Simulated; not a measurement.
An input and the part of its output that reports the observables at the nuclei.

The cell is a COD entry, relaxed with PBE at fixed cell and then changed (z compressed by 2 %, ions relaxed).

```yaml
crystal:
  lattice:
    - [2.7847129561, 1.6077547748, 2.2516108079]
    - [-2.7847129561, 1.6077547748, 2.2516108079]
    - [0.0, -3.2155095497, 2.2516108079]
  atoms:
    - { symbol: Fe, position: [0.5, 0.5, 0.5], spin: 5.0 }
    - { symbol: Bi, position: [0.0, 0.0, 0.0] }
    - { symbol: O, position: [0.0, 0.5, 0.5] }
    - { symbol: O, position: [0.5, 0.0, 0.5] }
    - { symbol: O, position: [0.5, 0.5, 0.0] }
magnetization:
  spin_polarized: true
kpoints:
  mp_grid: { grid: [12, 12, 12] }
scf:
  occupations: { method: fermi_dirac, width: 0.05 }
hamiltonian:
  xc: pbe
  pseudopotentials: { kind: paw }
output:
  forces: true
  stress: true
  populations: true
  efg:
    quadrupole_moments_barn: { Fe: 0.16, Bi: -0.516, O: -0.02558 }
    contact_densities: true
relax:
  f_tol: 0.02
  max_steps: 60
```

The quadrupole moment typed for Fe is that of the 14.4 keV Mössbauer state of ⁵⁷Fe; the ground state has I = 1/2 and no quadrupole moment.

```sh
dft run input.yaml --threads 1 --pin off --max-ram 3072MiB --backend cpu --events-out ev --progress --plain --runs-dir out
```

The run relaxes the ions first, and the block belongs to the relaxed positions.

Of the output, the block on the nuclei alone is shown; the set-up, the SCF iterations, energies, forces and stress are cut.

```
--- PAW observables at the nuclei: V_zz in 10²¹ V/m², potentials from the cell's mean, atoms counted from 1 ---
  atom   1  Fe V_zz =    -0.024366   η = 0.0000   by run symmetry: allowed   C_q = -0.0943 MHz
            electrostatic potential = -3208.103373 V   contact ρ = 100568.236172 e/Å³   contact ρ_s (e/Å³): all electrons -1.854700, valence +5.126311
  atom   2  Bi V_zz =    -0.889674   η = 0.0000   by run symmetry: allowed   C_q = +11.1003 MHz
            electrostatic potential = -17830.659630 V   contact ρ = 17906879.887731 e/Å³   contact ρ_s (e/Å³): all electrons +2.010568, valence +1.999279
  atom   3  O  V_zz =    +4.402770   η = 0.0592   by run symmetry: allowed   C_q = -2.7232 MHz
            electrostatic potential = -628.524241 V   contact ρ = 2159.796476 e/Å³   contact ρ_s (e/Å³): all electrons +0.999028, valence +1.098550
  atom   4  O  V_zz =    +4.402770   η = 0.0592   by run symmetry: allowed   C_q = -2.7232 MHz
            electrostatic potential = -628.524241 V   contact ρ = 2159.796476 e/Å³   contact ρ_s (e/Å³): all electrons +0.999028, valence +1.098550
  atom   5  O  V_zz =    +4.402770   η = 0.0592   by run symmetry: allowed   C_q = -2.7232 MHz
            electrostatic potential = -628.524241 V   contact ρ = 2159.796476 e/Å³   contact ρ_s (e/Å³): all electrons +0.999028, valence +1.098550
```

The relaxation (1 step) took 49 s of wall time (46 s of CPU time) and 0.94 GiB at its peak, on 1 thread of Intel Xeon 6975P-C (Granite Rapids) (x86_64; 16 cores open to the job, memory cap 3.0 GiB, no GPU), a shared host with a load of 0.5 a core.

With no gap above 0.1 eV, as in a metal, the gradients can converge slowly in k. Spin–orbit coupling is left out, which by the program's warning shifts gradients at and beside heavy atoms such as Bi by some per cent, and by up to a factor of two. Semilocal functionals can leave a metal where correlation in the d or f shell opens a gap in the real compound, and that would change the values at and beside Fe. At this changed cell the PBE pressure is -7 GPa. Measured BiFeO3 orders antiferromagnetically, but in this run all moments are parallel, as the start or the cell imposes: fields and spin densities carried over to other atoms belong to this order alone, and gaps, moments and gradients can differ too.
